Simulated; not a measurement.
# CaO (rocksalt): a single-point run

The task is a single-point run on CaO (rocksalt). The structure is shown as the input types it.

Program: an electronic-structure code. Level of theory: DFT PBE, scalar-relativistic, plane waves, PAW. These are calculated values, not measurements.

3 further runs of the same task are left out: 1 that didn't finish, 2 set aside as unsound or not needed.

## Step 1: The structure to begin with

It takes space group Fm-3m (No. 225, cubic). Conventional cell: a = 4.831 Å, b = 4.831 Å, c = 4.831 Å, α = 90.00°, β = 90.00°, γ = 90.00°. Around Ca (site symmetry m-3m) lie 6 O at 2.42 Å. O (site symmetry m-3m) has 6 Ca at 2.42 Å as nearest neighbours.

As a file:

```cif
data_structure
_symmetry_space_group_name_H-M 'Fm-3m'
_symmetry_Int_Tables_number 225
_cell_length_a 4.8308
_cell_length_b 4.8308
_cell_length_c 4.8308
_cell_angle_alpha 90.000
_cell_angle_beta 90.000
_cell_angle_gamma 90.000
_cell_volume 112.74
loop_
_atom_site_label
_atom_site_type_symbol
_atom_site_symmetry_multiplicity
_atom_site_Wyckoff_symbol
_atom_site_fract_x
_atom_site_fract_y
_atom_site_fract_z
_atom_site_occupancy
Ca1 Ca 4 b 0.50000 0.00000 0.00000 1
O1 O 4 a 0.00000 0.00000 0.00000 1
```

## Step 2: The calculation

File input.yaml:

```yaml
crystal:
  lattice:
    - [0.0, 2.4154225699, 2.4154225699]
    - [2.4154225699, 0.0, 2.4154225699]
    - [2.4154225699, 2.4154225699, 0.0]
  atoms:
    - { symbol: Ca, position: [0.5, 0.5, 0.5] }
    - { symbol: O, position: [0.0, 0.0, 0.0] }
basis:
  ecutwfc: 420
  ecutrho_ratio: 4
kpoints:
  mp_grid: { grid: [1, 1, 1] }
hamiltonian:
  xc: pbe
scf:
  occupations: { method: gaussian, width: 0.05 }
  max_iter: 60
output:
  forces: true
  stress: true
```

Command:

```sh
$ dft run input.yaml --threads 2 --pin off --max-ram 2662MiB --backend cpu --events-out ev --progress --plain --runs-dir out
```

What happens when this is run?

The program finished normally. It gives a pressure of 48 GPa, which is large; a structure far from rest gives such values too, whatever the setting.

The suspect setting: kpoints.mp_grid.grid is [1, 1, 1]. The zone is sampled at a single point, which suits only large cells or molecules.

To check: set kpoints.mp_grid.grid to [12, 12, 12].

Time and hardware: of two timed runs behind this (inputs of 2 atoms), the shorter took 0.34 s of wall time and the longer 0.97 s, on 2 threads of Arm Neoverse V1. For example: PBE single point, 0.97 s. The hosts were shared, so the times are rough. The program was a development build.
